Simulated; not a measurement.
**ThAs: what a change of element does**

Computed with an electronic-structure code (plane waves, PAW, 420 eV cutoff): PBE, scalar-relativistic, spin polarisation where moments were expected, Gaussian smearing of 0.05 eV.

ThAs was relaxed to zero pressure in the rocksalt structure.

The structure is cubic, space group Fm-3m (No. 225). The conventional cell has a = 6.010 Å, b = 6.010 Å, c = 6.010 Å, α = 90.00°, β = 90.00°, γ = 90.00°. Th (site symmetry m-3m) is surrounded by 6 As at 3.01 Å. Around As (site symmetry m-3m) lie 6 Th at 3.01 Å. Neighbours are those within 15 % of a site's shortest distance, so a longer bond may be listed from one end only.

Results for ThAs: a (Å) 6.010, V (Å³/atom) 27.14, shortest unlike bond (Å) 3.01, gap (eV) metal, B0 (GPa) 100, E_f (eV/atom) -1.39.

Question: All As is replaced by Sb and the cell relaxed again in the same space group. What comes out?

Answer: ThSb: a (Å) 6.369, V (Å³/atom) 32.30, shortest unlike bond (Å) 3.18, gap (eV) metal, B0 (GPa) 79, E_f (eV/atom) -0.90.

The volume changes by +19.0 %, or +6.0 % in mean length, and the shortest unlike bond by 0.17 Å. The bulk modulus goes from 99.9 to 79.4 GPa, as V^−1.3: with like bonding the larger cell is the softer. The formation energy moves by 0.49 eV/atom, so ThAs is the more strongly bound against its own elements.

The heavy elements are treated without spin–orbit coupling. E_f is the formation energy from the elements run alike, at 0 K, without zero-point energy or dispersion between the molecules, chains or layers of the solid elements; it is good to about 0.01 eV/atom as a calculation.

All runs used the PAW datasets of the set soft_2.

Time and hardware: 16 of the runs behind this (PBE single point; inputs of 2 atoms) took 1.4 to 14 s of wall time each (median 1.8 s), on 2 threads (processor not recorded). The program was a development build.
